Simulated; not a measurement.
Relaxing BaZr3

All numbers below come from an electronic-structure code, DFT PBE, scalar-relativistic, plane waves, PAW. Cutoff 420 eV, Γ-centred k mesh, Gaussian smearing, no spin polarisation in the final step.

BaZr3 was placed on the A15 structure type (Pm-3n, No. 223), with Ba in place of Si, Zr in place of Cr, at a guessed volume.

```
Ba Zr
1.0
     5.63654    0.00000    0.00000
     0.00000    5.63654    0.00000
     0.00000    0.00000    5.63654
Ba Zr
2 6
Direct
  0.00000 0.00000 0.00000
  0.50000 0.50000 0.50000
  0.00000 0.50000 0.25000
  0.00000 0.50000 0.75000
  0.25000 0.00000 0.50000
  0.75000 0.00000 0.50000
  0.50000 0.75000 0.00000
  0.50000 0.25000 0.00000
```

Cell and atoms relax at zero pressure; the relaxation can't lower the symmetry of the start. After a coarse first stage the cell is made exact in the group found at 0.06 Å.

The zero of energy is the elements' standard structures at the same level; no fitted shifts are applied.

Problem. What does it relax into?

Solution. It keeps Pm-3n (No. 223). The result has the A15 structure. Conventional cell: a = 5.880 Å. Ba has 12 Zr at 3.29 Å; Zr is coordinated by 2 Zr at 2.94 Å, 4 Ba at 3.29 Å and 8 Zr at 3.60 Å.

```
Ba Zr
1.0
     5.88039    0.00000    0.00000
     0.00000    5.88039    0.00000
     0.00000    0.00000    5.88039
Ba Zr
2 6
Direct
  0.00000 0.00000 0.00000
  0.50000 0.50000 0.50000
  0.00000 0.50000 0.25000
  0.00000 0.50000 0.75000
  0.25000 0.00000 0.50000
  0.75000 0.00000 0.50000
  0.50000 0.75000 0.00000
  0.50000 0.25000 0.00000
```

Problem. What are its volume, energy, density and gap?

Solution. The volume per atom is 25.42 Å³ and the density is 6.71 g/cm³. The energy over the elements is 0.59 eV/atom. The gap on the 6×6×6 mesh is 0 eV (a metal).

The final run used a 6×6×6 mesh on its 8-atom cell and 0.10 eV smearing. For metals, differences of a few meV/atom aren't resolved. Symmetry constrained the relaxation, so the result can be a saddle point.

Cost: 3 runs of about 0.99 core-minutes in all, on Intel Xeon Platinum 8581C (Emerald Rapids) (shared hosts).